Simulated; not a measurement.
# AlP (rocksalt type): the cost of one run

Program: an electronic-structure code. Level of theory: DFT, PBE, PAW with the program's default frozen-core files, scalar-relativistic. These are calculated values, not measurements.

## Step 1: The system as given

The structure is cubic, space group Fm-3m (No. 225). Conventional cell: a = 4.674 Å, b = 4.674 Å, c = 4.674 Å, α = 90.00°, β = 90.00°, γ = 90.00°. Al (site symmetry m-3m) has 6 P at 2.34 Å as nearest neighbours. Around P (site symmetry m-3m) lie 6 Al at 2.34 Å.

As a file:

```cif
data_structure
_symmetry_space_group_name_H-M 'P 1'
_symmetry_Int_Tables_number 1
_cell_length_a 3.3053
_cell_length_b 3.3053
_cell_length_c 3.3053
_cell_angle_alpha 60.000
_cell_angle_beta 60.000
_cell_angle_gamma 60.000
_cell_volume 25.53
loop_
_atom_site_label
_atom_site_type_symbol
_atom_site_fract_x
_atom_site_fract_y
_atom_site_fract_z
_atom_site_occupancy
Al1 Al 0.00000 0.00000 0.00000 1
P1 P 0.50000 0.50000 0.50000 1
```

Atoms are numbered in the order of the input: Al1, P2.

## Step 2: Cell relaxed at zero pressure, PAW

Contents of input.yaml:

```yaml
crystal:
  lattice:
    - [0.0, 2.3372069036, 2.3372069036]
    - [2.3372069036, 0.0, 2.3372069036]
    - [2.3372069036, 2.3372069036, 0.0]
  atoms:
    - { symbol: Al, position: [0.0, 0.0, 0.0] }
    - { symbol: P, position: [0.5, 0.5, 0.5] }
kpoints:
  mp_grid: { grid: [15, 15, 15] }
scf:
  occupations: { method: fermi_dirac, width: 0.1 }
hamiltonian:
  xc: pbe
  pseudopotentials: { kind: paw }
output:
  forces: true
  stress: true
relax:
  f_tol: 0.005
  max_steps: 40
  cell: {}
```

Command:

```
dft run input.yaml --threads 1 --pin off --max-ram 3584MiB --backend cpu --events-out ev --progress --plain --runs-dir out
```

What time and memory should one allow on 1 thread of Intel Xeon 6975P-C (Granite Rapids), shared host?

About 5.9 s, with a peak of 0.35 GiB.
